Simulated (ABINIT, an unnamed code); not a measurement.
This is a calculation of TaTe for ABINIT 10.8.3 (patched build). 

run.abi

```
# Pseudopotentials
pp_dirpath "./"
pseudos "Ta.GGA_PBE-JTH.xml, Te.GGA_PBE-JTH.xml"

# Structure
acell 3.61694559 3.61694559 3.61694559 Angstrom
rprim
     1.0000000000     0.0000000000     0.0000000000
     0.0000000000     1.0000000000     0.0000000000
     0.0000000000     0.0000000000     1.0000000000
ntypat 2
znucl 73 52
natom 2
typat 1 2
xcart
     0.0000000000     0.0000000000     0.0000000000
     1.8084727950     1.8084727950     1.8084727950 Angstrom

# Plane-wave basis
ecut 517.016339 eV
pawecutdg 38.0
pawxcdev 0

# k points
kptopt 1
ngkpt 7 7 7
nshiftk 1
shiftk 0.0 0.0 0.0

# Exchange and correlation
ixc 11

# Bands and occupations
nband 14
occopt 3
tsmear 0.00183747

# SCF cycle
nstep 100
tolvrs 1.0e-9

# Output
iomode 3
prtwf 0
prteig 0
prtebands 0
enunit 2
prtden 1
prtvha 1
prtvclmb 1
prtpot 1
```

Potentials or basis: JTH PAW PBE v2.0.

Run with:

```sh
$ abinit run.abi > log 2>&1
```

Translate it to the unnamed code. Potentials or basis there: unnamed-code PAW (earlier soft set), cutoff 420 eV.

As run (cutoffs and basis follow the program's own potentials, and thresholds, step limits or extra output files can differ):

The input input.yaml:

```yaml
crystal:
  lattice:
    - [3.61694559, 0.0, 0.0]
    - [0.0, 3.61694559, 0.0]
    - [0.0, 0.0, 3.61694559]
  atoms:
    - { symbol: Ta, position: [0.0, 0.0, 0.0] }
    - { symbol: Te, position: [0.5, 0.5, 0.5] }
hamiltonian:
  xc: pbe
  pseudopotentials: { kind: paw, paw: { folder: soft_1 } }
kpoints:
  mp_grid: { grid: [7, 7, 7] }
scf:
  occupations: { method: fermi_dirac, width: 0.05 }
output:
  forces: true
  stress: true
  eigenvalues: true
```

Potentials or basis: unnamed-code PAW soft_1.

Launch:

```sh
$ dft run input.yaml --threads 1 --pin off --max-ram 3584MiB --backend cpu --events-out ev --progress --plain --runs-dir out
```

Both were run:

|  | ABINIT | unnamed code |
| --- | --- | --- |
| Pressure | -16.0 GPa | -16.4 GPa |

The unnamed code's pressure holds a Pulay term of +0.03 GPa for its cutoff of 420 eV, which the other run lacks.

The potentials hold 19 and 29 valence electrons a cell.

Where the unnamed code's input types no cutoff or centring, it takes its own default and a Γ-centred mesh.

The cell lies far from this level's equilibrium.

Pressure is positive in compression.

Wall times with 2 atoms in the input: PBE single point in the unnamed code, 1.1 s on one thread of Intel Xeon at 2.3 GHz. Time covers all that its run computed. The hosts were shared, and the unnamed code was a development build.
